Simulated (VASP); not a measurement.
Here is a VASP 6.6.1 calculation.

File INCAR:

```
PREC = Accurate ; ENCUT = 520
EDIFF = 1E-6 ; ISMEAR = 0
SIGMA = 0.02 ; LREAL = F
LASPH = T ; NELM = 80
ALGO = Fast ; ISIF = 2
LWAVE = F ; LCHARG = T
LVHAR = T
```

KPOINTS

```
regular mesh
0
Gamma
  8 6 7
```

Contents of POSCAR:

```
GaAs                                    
1.0
    4.0358357053      0.0000000000      0.0000000000
    0.0000000000      5.7075335900      0.0000000000
    0.0000000000      0.0000000000      3.9355167180
  Ga              As            
     2     2
Direct
     0.0000000000000000    0.9984983033911130    0.0000000000000000
     0.5000000000000000    0.4984983033911130    0.5000000000000000
     0.0000000000000000    0.2515016966088870    0.5000000000000000
     0.5000000000000000    0.7515016966088871    0.0000000000000000
```

Potentials or basis: VASP PAW LDA potentials, release 64 (Ga_d, As).

The run is started by

```bash
$ cat potpaw_LDA.64/Ga_d/POTCAR potpaw_LDA.64/As/POTCAR > POTCAR
$ mpirun -np 1 vasp_std > vasp.out
```

Problem. What does it give for the pressure?

Solution. -1.8 GPa.

Problem. Predict the band gap on the k mesh.

Solution. 0.18 eV.

Problem. What does it give for the largest force?

Solution. 0.011 eV/Å.

Stress tensor (GPa, compression positive):
```
-2.97  0.00  0.00
 0.00 -2.43  0.00
 0.00  0.00 -0.01
```

Time and hardware: the VASP run behind this (4 atoms in its input) needed 1.9 min of wall time on one MPI rank of Intel Xeon Platinum 8375C (Ice Lake). The host was shared, so the time is rough.
